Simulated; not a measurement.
**ScCu: reading a single point**

```
Sc Cu
1.0
     0.00000    2.39877    2.39877
     2.39877    0.00000    2.39877
     2.39877    2.39877    0.00000
Sc Cu
1 1
Cartesian
  2.3988 2.3988 2.3988
  0.0000 0.0000 0.0000
```

Method: PBE, no spin polarisation; PAW, plane waves to 420 eV, 12×12×12 Γ-centred mesh, fermi-dirac occupations (width 0.1 eV), atoms fixed.

(1) What happens at the Fermi level?

(2) Give the Bader charges.

(3) What does the stress say?

(4) What do density and ELF say about some of the short contacts?

Origin: a known structure type with other elements, at an estimated volume, so it need not be a known compound. Caveats: atoms or cell far from equilibrium.

## Answers

(1) It is a metal, with about 1.6 states/eV a cell as the mean within 0.25 eV of the Fermi level, mostly Sc d (68 %).

(2) Bader charges in e: Sc +1.29, Cu -1.29. In the mean Sc gives up most and Cu takes most.

(3) The pressure is 50.1 GPa (compression positive), so with the atoms held at these fractions the cell would first expand.

(4) Sc–Cu at 2.40 Å: least valence density 0.34 e/Å³ and ELF 0.17 there. Both are smooth PAW fields, read partly inside the augmentation spheres.

The run behind this (2 atoms in its input) took 16 s on one thread (processor not recorded). The program was a development build.
